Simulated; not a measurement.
TaCo3, DFT, PBE, all-electron LAPW, non-relativistic, on 2 threads of Arm Neoverse V1 (shared host).

Command: `dft run input.yaml --threads 2 --pin off --max-ram 6144MiB --backend cpu --events-out ev --progress --plain --runs-dir out`

```yaml
crystal:
  lattice:
    - [3.6356829659, 0.0, 0.0]
    - [0.0, 3.6356829659, 0.0]
    - [0.0, 0.0, 3.6356829659]
  atoms:
    - { symbol: Ta, position: [0.0, 0.0, 0.0] }
    - { symbol: Co, position: [0.0, 0.5, 0.5], spin: 2.0 }
    - { symbol: Co, position: [0.5, 0.0, 0.5], spin: 2.0 }
    - { symbol: Co, position: [0.5, 0.5, 0.0], spin: 2.0 }
magnetization:
  spin_polarized: true
kpoints:
  mp_grid: { grid: [10, 10, 10] }
  band_path:
    path:
      - [0.0, 0.0, 0.0]
      - [0.0, 0.5, 0.0]
      - [0.5, 0.5, 0.0]
      - [0.0, 0.0, 0.0]
      - [0.5, 0.5, 0.5]
      - [0.0, 0.5, 0.0]
      - [0.5, 0.5, 0.5]
      - [0.5, 0.5, 0.0]
    npoints: 8
scf:
  occupations: { method: fermi_dirac, width: 0.05 }
hamiltonian:
  xc: pbe
  pseudopotentials:
    kind: all_electron
    lapw: { basis_error: 0.0005 }
    relativity: none
output:
  forces: true
  stress: true
  eigenvalues: true
  populations: true
```

(1) How large is the problem that the program sets up?

(2) About how long does it take, and how much memory?

## Answers

(1) 56 irreducible k-points, 691 plane waves at Γ, 62 bands.

(2) 3.3 min of wall time for 22 SCF iterations, with a peak of 1.2 GiB. Times on shared machines scatter by tens of per cent.
